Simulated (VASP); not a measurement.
Write the native input for VASP 6.6.1 that does the following.

- Task: single point
- Functional: PBE
- Dispersion: D3
- Potentials or basis: VASP PAW PBE potentials, release 64 (Si, H)
- Cutoff: 400 eV
- k mesh: 1 × 1 × 1
- Occupations: gaussian, width 0.05 eV
- Spin: no spin polarisation
- Further INCAR settings: LREAL = Auto; ALGO = Fast; EDIFF = 1e-07; NBANDS = 148; ISYM = 0

The structure of Si49H20 lies in POSCAR:

```
Si49H20                                 
1.0
    7.6805938572      7.6805938572      0.0000000000
   -7.6805938572      7.6805938572      0.0000000000
    0.0000000000      0.0000000000     23.4276500000
  Si              H             
    49    20
Selective dynamics
Direct
     0.6850347753211871    0.3150153620507258    0.4099212245049227   T   T   T
     0.8140879032177110    0.6823086125087277    0.4098382300703891   T   T   T
     0.0494575251793559    0.9506349023477090    0.4285077640363855   T   T   T
     0.3177084997107052    0.1859584836266453    0.4098259411213017   T   T   T
     0.9631238130968058    0.5402075739962406    0.4384004540630693   T   T   T
     0.2057059286441584    0.7942373151416487    0.4273986491909372   T   T   T
     0.4597996088514659    0.0369544983613372    0.4383288289052238   T   T   T
     0.5389886461796347    0.4610317332339369    0.4399435344686304   T   T   T
     0.8742940676429313    0.3902786179083638    0.3774047018451507   T   T   T
     0.8831998782677067    0.8717341930385263    0.3755857088897857   T   T   T
     0.1282945721532796    0.1168451462331367    0.3755792918191057   T   T   T
     0.3878951577929991    0.3768038259019415    0.3780237493416749   T   T   T
     0.1131141077713336    0.6304418437150039    0.3770923177776461   T   T   T
     0.3695882174013053    0.8867855053293532    0.3771076893167191   T   T   T
     0.6097478304385928    0.1257712083642060    0.3773671211172952   T   T   T
     0.6232438279305865    0.6121223210175204    0.3780194747794687   T   T   T
     0.9983259047588422    0.2521937242962217    0.3240126214479823   T   T   T
     0.0023398691174911    0.7497629710350041    0.3120342979164198   T   T   T
     0.2502720302381957    0.9976352078110540    0.3120542980561832   T   T   T
     0.4983655709383502    0.2511443861430550    0.3124586363502078   T   T   T
     0.2487772957848715    0.5012538653114448    0.3252071153485192   T   T   T
     0.4987969907284488    0.7512149379892529    0.3251942676933786   T   T   T
     0.7478451557486639    0.0016983246474418    0.3240102789338180   T   T   T
     0.7489135013979983    0.5016267192348364    0.3124670061406560   T   T   T
     0.8727097548743821    0.1273196906804029    0.2645109319328354   T   T   T
     0.8759723421339466    0.6250436082709732    0.2568148418738093   T   T   T
     0.1236767421996808    0.8763369750730197    0.2556440100232161   T   T   T
     0.3749596711044625    0.1240231953898556    0.2568229284339408   T   T   T
     0.1263147320229854    0.3746381011087764    0.2646403670638181   T   T   T
     0.3730421046711099    0.6269643136816555    0.2651562683753076   T   T   T
     0.6253900744570514    0.8737066722126064    0.2646390366951388   T   T   T
     0.6226138535246601    0.3774239285339028    0.2565868650495125   T   T   T
     0.7503273388271192    0.2496808706979278    0.2025659164868258   T   T   T
     0.7482702343063539    0.7518766274734250    0.2025704303669822   T   T   T
     0.9956412513304532    0.0043678352842831    0.2025008623360582   T   T   T
     0.2481261264791386    0.2517254105190558    0.2025729155474241   T   T   T
     0.0029478006266232    0.4973599072196831    0.2028077289613337   T   T   T
     0.2514418303885252    0.7485577246052693    0.2022933962644554   T   T   T
     0.5026418964912677    0.9970596787290652    0.2028091645486515   T   T   T
     0.4954363101666276    0.5045699992544034    0.2026981231222590   T   T   T
     0.8750000000000000    0.3750000000000000    0.1455075519999980   F   F   F
     0.8750000000000000    0.8750000000000000    0.1455075519999980   F   F   F
     0.1250000000000000    0.1250000000000000    0.1455075519999980   F   F   F
     0.3750000000000000    0.3750000000000000    0.1455075519999980   F   F   F
     0.1250000000000000    0.6250000000000000    0.1455075519999980   F   F   F
     0.3750000000000000    0.8750000000000000    0.1455075519999980   F   F   F
     0.6250000000000000    0.1250000000000000    0.1455075519999980   F   F   F
     0.6250000000000000    0.6250000000000000    0.1455075519999980   F   F   F
     0.2549961241253126    0.7446329117268577    0.5223659146352354   T   T   T
     0.9516281893000027    0.2983718106999973    0.1067115139999970   F   F   F
     0.7983718106999973    0.4516281893000027    0.1067115139999970   F   F   F
     0.9516281893000027    0.7983718106999973    0.1067115139999970   F   F   F
     0.7983718106999973    0.9516281893000027    0.1067115139999970   F   F   F
     0.2016281893000027    0.0483718106999973    0.1067115139999970   F   F   F
     0.0483718106999973    0.2016281893000027    0.1067115139999970   F   F   F
     0.4516281893000027    0.2983718106999973    0.1067115139999970   F   F   F
     0.2983718106999973    0.4516281893000027    0.1067115139999970   F   F   F
     0.2016281893000027    0.5483718106999973    0.1067115139999970   F   F   F
     0.0483718106999973    0.7016281893000027    0.1067115139999970   F   F   F
     0.4516281893000027    0.7983718106999973    0.1067115139999970   F   F   F
     0.2983718106999973    0.9516281893000027    0.1067115139999970   F   F   F
     0.7016281893000027    0.0483718106999973    0.1067115139999970   F   F   F
     0.5483718106999973    0.2016281893000027    0.1067115139999970   F   F   F
     0.7016281893000027    0.5483718106999973    0.1067115139999970   F   F   F
     0.5483718106999973    0.7016281893000027    0.1067115139999970   F   F   F
     0.3854520338611633    0.7799898940680036    0.5344089890010327   T   T   T
     0.1726160207692761    0.8119220591723437    0.5628562295548851   T   T   T
     0.2398751351932268    0.6092900076943980    0.5315903520260601   T   T   T
     0.0124541161723247    0.9876189226059359    0.4878090062739190   T   T   T
```

The cell was built by a generator and needn't be a form met in nature.

These files were run (other wordings do the same):

INCAR

```
PREC = Accurate
ENCUT = 400
EDIFF = 1E-7
ISMEAR = 0
SIGMA = 0.05
LREAL = Auto
LASPH = True
NELM = 60
ALGO = Fast
ISIF = 2
LWAVE = False
LCHARG = False
GGA = PE
IVDW = 11
NBANDS = 148
ISYM = 0
NCORE = 4
```

KPOINTS

```
regular mesh
0
Gamma
  1 1 1
```

Potentials or basis: VASP PAW PBE potentials, release 64 (Si, H).

Launch:

```console
$ cat potpaw_PBE.64/Si/POTCAR potpaw_PBE.64/H/POTCAR > POTCAR
$ mpirun -np 8 vasp_gam > vasp.out
```

Results of the run:

* Largest force: 0.381 eV/Å
* Band gap on the k mesh: 0.50 eV, direct
* Dispersion energy per atom: -0.081 eV

It took 2.2 min on 8 MPI ranks on Intel(R) Xeon(R) 6975P-C (Granite Rapids), on a shared host, peak memory 0.32 GiB a rank.
